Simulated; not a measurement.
## NbN under strain — field gradients at the nuclei

The cell is a structure deposited in the COD, relaxed with PBE at fixed cell and then changed (z compressed by 3 %, ions relaxed).

```xyz
2
Lattice="0.0000 2.1945 2.1287 2.1945 0.0000 2.1287 2.1945 2.1945 0.0000" Properties=species:S:1:pos:R:3 pbc="T T T"
Nb    2.1945    2.1945    2.1287
N     0.0000    0.0000    0.0000
```

Atom numbers follow the list; atoms alike are taken as one site, whose name carries the number of the first.

Computed with an electronic-structure code: DFT, PBE, plane waves and PAW, scalar-relativistic, collinear spin, 420 eV cutoff, Γ-centred 18×18×18 k-points, Fermi–Dirac smearing 0.05 eV. Start moments as typed (μB): 2 on each Nb, none on the rest.

V_zz is the principal component of the electric field gradient with the largest magnitude, η = (V_xx − V_yy)/V_zz and C_Q = eQV_zz/h.

Nb-93: I = 9/2, Q = -320.0 mb; ¹⁴N: I = 1, Q = 20.44 mb. Nuclear quadrupole moments: year-2017 set (Pyykkö).

**Question.** Which values are expected at the nuclei?

**Answer.** 

| site | atoms (order as listed) | first shell | V_xx, V_yy, V_zz (10²¹ V/m²) | η | C_Q (MHz) |
| --- | --- | --- | --- | --- | --- |
| Nb | 1 | 6 N at 2.13–2.19 Å | 2.95, 2.95, -5.90 | 0.00 | 45.7 |
| N | 2 | 6 Nb at 2.13–2.19 Å | 0.57, 0.57, -1.15 | 0.00 | -0.567 |

An axis of threefold or higher order runs through Nb and N, so V_zz lies along it and η is zero.

With no gap above 0.1 eV, as in a metal, the gradients can converge slowly in k. Without spin–orbit coupling (the program notes it for Nb) the gradients can shift by some per cent, and by up to a factor of two, as the program warns. At this changed cell the PBE pressure is 19 GPa. The start moments die out, and the run ends without spin.

Run time: the run behind this (2 atoms in its input) took 23 s of wall time on one thread of Intel Xeon Platinum 8488C (Sapphire Rapids), with a peak memory of 0.62 GiB. Launch command: `dft run input.yaml --threads 1 --pin off --max-ram 3072MiB --backend cpu --events-out ev --progress --plain --runs-dir out`. The host was shared with other jobs. The program was a development build.
